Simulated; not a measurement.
# I started on a Cu site next to Cu started in the widest void in zincblende CuI, 65 atoms, charge +1

The calculation used DFT, PBEsol, PAW, plane waves.

Command:

```sh
dft run in.yaml --threads 8 --pin off --max-ram 118750MiB --runs-dir r --events-out ev --progress --plain --backend cuda --devices 0,
```

The input less its lattice and atoms:

```yaml
crystal:
  symmetry: { detect: false }
kpoints:
  mp_grid: { grid: [1, 1, 1], shift: [0.25, 0.25, 0.25] }
hamiltonian:
  xc: pbesol
total_charge: 1
scf:
  occupations: { method: fermi_dirac, width: 0.01 }
relax:
  f_tol: 0.03
  max_steps: 80
  escape_saddle: false
  adjacent_minimum: "off"
output:
  forces: true
  eigenvalues: true
  populations: true
  charged_corrections: { epsilon: 6.5 }
```

Start:

```
Cu I
1.0
    11.88167    0.00000    0.00000
     0.00000   11.88167    0.00000
     0.00000    0.00000   11.88167
Cu I
32 33
Cartesian
  0.0040 0.0056 11.8580
  0.0305 0.0015 5.9685
  11.8688 5.9358 11.8408
  11.8752 5.9553 5.9396
  5.9262 11.8712 11.8744
  5.9036 11.8647 5.8935
  5.9438 5.9593 0.0120
  2.9687 2.9938 11.8777
  3.0082 2.9703 5.9616
  2.9776 8.9080 0.0121
  2.9687 8.9284 5.9216
  8.9185 2.9607 11.8479
  8.8946 2.9459 5.9674
  8.9199 8.9019 11.8749
  8.9337 8.8819 5.9541
  2.9837 11.8670 2.9993
  2.9558 0.0008 8.9078
  2.9462 5.9331 2.9692
  2.9735 5.9375 8.9002
  8.9212 11.8421 2.9925
  8.9128 11.8585 8.9178
  8.8826 5.9321 2.9751
  8.9354 5.9281 8.8960
  0.0221 2.9657 2.9993
  11.8756 2.9557 8.9049
  0.0106 8.9180 2.9816
  0.0006 8.9017 8.9386
  5.9458 2.9587 2.9366
  5.9318 3.0057 8.9252
  5.9473 8.9262 2.9795
  5.9592 8.8749 8.9477
  4.4393 4.4622 4.4593
  5.9036 5.9353 5.9415
  1.4795 1.4213 1.5054
  1.4881 1.4919 7.4270
  1.5002 7.3863 1.5098
  1.5103 7.4251 7.4012
  7.4307 1.4751 1.4897
  7.4288 1.4429 7.4187
  7.3909 7.4487 1.4736
  7.4426 7.4337 7.4182
  4.4082 4.4638 1.4998
  4.4225 4.4549 7.4177
  4.4686 10.3663 1.4823
  4.4249 10.3638 7.4504
  10.3593 4.4506 1.4637
  10.3842 4.4701 7.4140
  10.3872 10.3974 1.4962
  10.3694 10.4241 7.4537
  4.4653 1.4801 4.4421
  4.4561 1.5117 10.4210
  4.5085 7.4408 4.4699
  4.4950 7.4084 10.3768
  10.4210 1.4565 4.4612
  10.4131 1.4936 10.4165
  10.3932 7.4190 4.4571
  10.4164 7.4070 10.3744
  1.4935 4.4946 4.4773
  1.4679 4.4135 10.3812
  1.5271 10.3803 4.4390
  1.4542 10.4138 10.3707
  7.4259 4.4235 4.4678
  7.4500 4.4242 10.4117
  7.4492 10.3984 4.4623
  7.4031 10.3924 10.4001
```

Steps:

| step | energy less the first (eV) | largest force component (eV/Å) |
| --- | --- | --- |
| start | 0.000 | 4.546 |
| 1 | -3.845 | 2.556 |
| 2 | -5.988 | 1.380 |
| 3 | -6.970 | 0.816 |
| 4 | -7.404 | 0.596 |
| 5 | -7.607 | 0.426 |
| 6 | -7.789 | 0.273 |
| 7 | -7.941 | 0.131 |
| 8 | -8.016 | 0.107 |
| 9 | -8.022 | 0.025 |

A structure on the way, about -5.99 eV from the start:

```xyz
65
Lattice="11.8817 0.0000 0.0000 0.0000 11.8817 0.0000 0.0000 0.0000 11.8817" Properties=species:S:1:pos:R:3 pbc="T T T"
Cu    0.0016    0.0016   11.8662
Cu    0.0272   11.8769    5.9619
Cu   11.8731    5.9310   11.8535
Cu   11.8717    5.9608    5.9487
Cu    5.9282   11.8759   11.8790
Cu    5.9148   11.8603    5.9151
Cu    5.9502    5.9540    0.0083
Cu    2.9577    2.9774   11.8816
Cu    2.9926    2.9526    5.9488
Cu    2.9734    8.9095    0.0039
Cu    2.9624    8.9410    5.9311
Cu    8.9197    2.9572   11.8612
Cu    8.9220    2.9225    5.9749
Cu    8.9223    8.9060   11.8733
Cu    8.9529    8.9065    5.9455
Cu    2.9814   11.8654    2.9838
Cu    2.9635    0.0048    8.9160
Cu    2.9515    5.9389    2.9697
Cu    2.9608    5.9429    8.9223
Cu    8.9249   11.8558    2.9882
Cu    8.9125   11.8659    8.9265
Cu    8.9002    5.9406    2.9612
Cu    8.9438    5.9216    8.9163
Cu    0.0142    2.9636    2.9868
Cu   11.8709    2.9575    8.9043
Cu    0.0069    8.9185    2.9769
Cu   11.8816    8.9054    8.9279
Cu    5.9422    2.9563    2.9350
Cu    5.9536    2.9669    8.9505
Cu    5.9662    8.9591    2.9513
Cu    5.9541    8.8967    8.9522
Cu    4.4193    4.4380    4.4319
I     5.7259    5.9906    5.9246
I     1.4825    1.4465    1.4992
I     1.4861    1.4853    7.4254
I     1.4864    7.4024    1.4898
I     1.5023    7.4266    7.4102
I     7.4318    1.4608    1.4765
I     7.4167    1.4505    7.4275
I     7.4108    7.4383    1.4778
I     7.6272    7.6027    7.6044
I     4.4250    4.4574    1.4842
I     4.2902    4.2124    7.6776
I     4.4589   10.3897    1.4691
I     4.4408   10.3760    7.4477
I    10.3861    4.4486    1.4682
I    10.3918    4.4536    7.4131
I    10.3938   10.3891    1.4869
I    10.3969   10.4191    7.4421
I     4.4588    1.4714    4.4401
I     4.4514    1.4857   10.4268
I     4.3309    7.6948    4.2422
I     4.4706    7.4079   10.3865
I    10.4298    1.4517    4.4614
I    10.4042    1.4843   10.4024
I    10.3939    7.4193    4.4460
I    10.4143    7.4128   10.3906
I     1.4814    4.4728    4.4722
I     1.4688    4.4279   10.3873
I     1.5017   10.3892    4.4454
I     1.4713   10.3994   10.3836
I     7.6590    4.2096    4.2803
I     7.4399    4.4389   10.4074
I     7.4451   10.3959    4.4650
I     7.4146   10.4012   10.4113
```

End:

```xyz
65
Lattice="11.8817 0.0000 0.0000 0.0000 11.8817 0.0000 0.0000 0.0000 11.8817" Properties=species:S:1:pos:R:3 pbc="T T T"
Cu    0.0364   11.8689   11.8761
Cu   11.8069   11.8739    5.9592
Cu   11.8068    5.9511   11.8808
Cu    0.0252    6.0083    6.0163
Cu    6.0347   11.8799    0.0034
Cu    6.0361   11.8701    6.0224
Cu    6.0370    6.0144   11.8776
Cu    2.9606    2.9623    0.0296
Cu    2.8865    2.8591    5.9483
Cu    2.9874    8.8969   11.8542
Cu    2.9236    9.0635    5.9243
Cu    8.9692    2.9486    0.0276
Cu    9.0065    2.9928    5.9660
Cu    8.9777    8.9360   11.8417
Cu    8.9502    8.8865    5.9703
Cu    2.9621    0.0216    2.9693
Cu    2.9881   11.8467    8.9044
Cu    2.8837    5.9403    2.8652
Cu    2.9246    5.9167    9.0702
Cu    8.9691    0.0192    2.9555
Cu    8.9780   11.8342    8.9435
Cu    9.0057    5.9573    3.0014
Cu    8.9503    5.9612    8.8944
Cu   11.8471    2.9317    2.9394
Cu    0.0161    2.9488    8.9499
Cu    0.0154    8.9416    2.9572
Cu    0.0517    8.8862    8.8943
Cu    6.0816    3.0148    3.0215
Cu    6.2003    2.7300    9.1879
Cu    6.2006    9.1814    2.7373
Cu    6.0337    8.8649    8.8734
Cu    4.1326    4.1121    4.1185
I     4.5387    5.8851    5.8877
I     1.4874    1.4811    1.4889
I     1.4230    1.4024    7.4568
I     1.4220    7.4495    1.4093
I     1.5798    7.4362    7.4436
I     7.4569    1.4881    1.4960
I     7.5388    1.4669    7.4467
I     7.5391    7.4388    1.4750
I     7.4970    7.4029    7.4115
I     4.4977    4.4648    1.4618
I     4.2735    3.9181    7.9851
I     4.4384   10.4735    1.4102
I     4.5032   10.3860    7.4289
I    10.4116    4.4501    1.4888
I    10.4637    4.4590    7.4579
I    10.4152   10.4080    1.4666
I    10.4224   10.3565    7.4459
I     4.4985    1.4545    4.4711
I     4.4379    1.4034   10.4804
I     4.2708    7.9808    3.9221
I     4.5031    7.4210   10.3942
I    10.4111    1.4807    4.4577
I    10.4151    1.4592   10.4157
I    10.4630    7.4498    4.4673
I    10.4216    7.4382   10.3642
I     1.3940    4.4300    4.4375
I     1.4222    4.4280   10.4874
I     1.4214   10.4796    4.4355
I     1.5016   10.3793   10.3867
I     7.5921    4.4518    4.4607
I     7.5163    4.4764   10.4525
I     7.5168   10.4446    4.4847
I     7.4448   10.3781   10.3858
```

The run converged.

Time: 31 s of wall time on one NVIDIA GB300 with 8 processor threads, on a host shared with other runs; peak host memory 2.3 GiB.

How much energy did the relaxation gain, and which atom moved most?

8.02 eV in 9 steps, from a start with small random displacements (neighbours that lie too close to an added atom are first pushed off); atom 33 (I) moved 1.37 Å, the median atom 0.09 Å (drift of the whole cell removed).

The one k point has no symmetry partners, which can distort the end along one axis.
